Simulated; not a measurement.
Theory: DFT PBE, scalar-relativistic, plane waves, PAW. Settings: cutoff 420 eV, Γ-centred meshes spaced at most about 0.3 Å⁻¹ (2π included), Gaussian smearing. No spin polarisation.

Each guess is relaxed in cell and atoms at zero pressure, on a coarse mesh first where it starts far from rest and then on a converged one. The steps can't lower the symmetry of the start, but it can rise. Energies are static (0 K, no zero-point motion).

Two unrelaxed guesses for Mg3ZnS4:

A.

```xyz
8
Lattice="3.8394 -5.4298 0.0000 3.8394 5.4298 0.0000 0.0000 0.0000 3.8394" Properties=species:S:1:pos:R:3 pbc="T T T"
Mg    1.9197    2.7149    1.9197
Mg    1.9197   -2.7149    1.9197
Mg    3.8394    0.0000    0.0000
Zn    0.0000    0.0000    0.0000
S     3.8394   -2.7149    0.0000
S     5.7592    0.0000    1.9197
S     1.9197    0.0000    1.9197
S     3.8394    2.7149    0.0000
```

B.

```xyz
8
Lattice="5.4298 0.0000 0.0000 0.0000 5.4298 0.0000 0.0000 0.0000 5.4298" Properties=species:S:1:pos:R:3 pbc="T T T"
Mg    0.0000    0.0000    2.7149
Mg    0.0000    2.7149    0.0000
Mg    2.7149    0.0000    0.0000
Zn    2.7149    2.7149    2.7149
S     1.3575    1.3575    1.3575
S     1.3575    4.0724    4.0724
S     4.0724    1.3575    4.0724
S     4.0724    4.0724    1.3575
```

Problem. Where do they end, and which end is lower?

Solution. B ends lower, by 70 meV/atom. A: Cmmm at 20.0 Å³/atom → Cmmm at 17.6 Å³/atom; B: P-43m at 20.0 Å³/atom → P-43m at 22.4 Å³/atom. Counting S atoms around Mg and Zn (those within 1.25 times the shortest such distance or 1.15 times the sum of covalent radii, 1.27 where that leaves under three), the end of A has Mg 6, Zn 6 and the end of B has Mg 4, Zn 4. End of A. Conventional cell: a = 7.344 Å, b = 10.427 Å, c = 3.676 Å. Mg on a site of symmetry 2/m has 6 S at 2.60–2.61 Å; Zn has 6 S at 2.57–2.61 Å; around S on a site of symmetry m2m lie 5 Mg at 2.60–2.61 Å and 1 Zn at 2.61 Å; 2 more sites not described. End of B. Conventional cell: a = 5.635 Å. Around Mg lie 4 S at 2.46 Å; around Zn lie 4 S at 2.38 Å; S is surrounded by 1 Zn at 2.38 Å and 3 Mg at 2.46 Å.

Shaken at random and relaxed again, the end of A came back. Shaken at random and relaxed again, the end of B came back. Neither end is the lowest form computed: that has Mg and Zn ordered on zinc blende sites, space group P-4m2 (No. 115) and lies 2 meV/atom below the better end. Some candidate types were left out of the draw beforehand, so a known form may be missing.
